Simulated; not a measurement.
Level of theory: DFT PBE, scalar-relativistic, plane waves, PAW. Settings: cutoff 420 eV, Γ-centred meshes spaced at most about 0.3 Å⁻¹, and about 0.25 Å⁻¹ or finer for metals (2π included), Gaussian smearing. No spin polarisation.

Temperature and zero-point effects are left out.

Two forms of Nb2Te2S were relaxed alike.

A.

```
Nb Te S
1.0
     1.87118    1.08033   10.20257
    -1.87118    1.08033   10.20257
     0.00000   -2.16065   10.20257
Nb Te S
2 2 1
Direct
  0.62808 0.62808 0.62808
  0.37192 0.37192 0.37192
  0.23208 0.23208 0.23208
  0.76792 0.76792 0.76792
  0.00000 0.00000 0.00000
```

B.

```
Nb Te S
1.0
     4.38507    0.00000    0.00000
    -2.19254    3.79758    0.00000
     0.00000    0.00000    8.20376
Nb Te S
2 2 1
Direct
  0.33333 0.66667 0.08623
  0.66667 0.33333 0.91377
  0.33333 0.66667 0.73678
  0.66667 0.33333 0.26322
  0.00000 0.00000 0.00000
```

Question: Which form is favoured at zero pressure, and by what margin per atom?

Answer: B is lower, by 61 meV/atom. A has space group R-3m (No. 166), 24.7 Å³/atom and no gap on its mesh; B has space group P-3m1 (No. 164), 27.3 Å³/atom and no gap. Counting S or Te atoms around Nb (for each partner element, those within 1.25 times its shortest distance or 1.15 times the sum of covalent radii, where it is the nearest in units of that sum or under 1.3), A has Nb 6 and B has Nb 7. Both come from invented guesses. Shaken at random and relaxed again, B came back.

No dispersion correction is applied, so the spacing and binding between layers, chains or molecules are poorly described (R-3m, P-3m1), and this can change margins and order among such cells. These runs have no spin–orbit coupling, which can matter for Te. Cells without such a test can be saddle points.
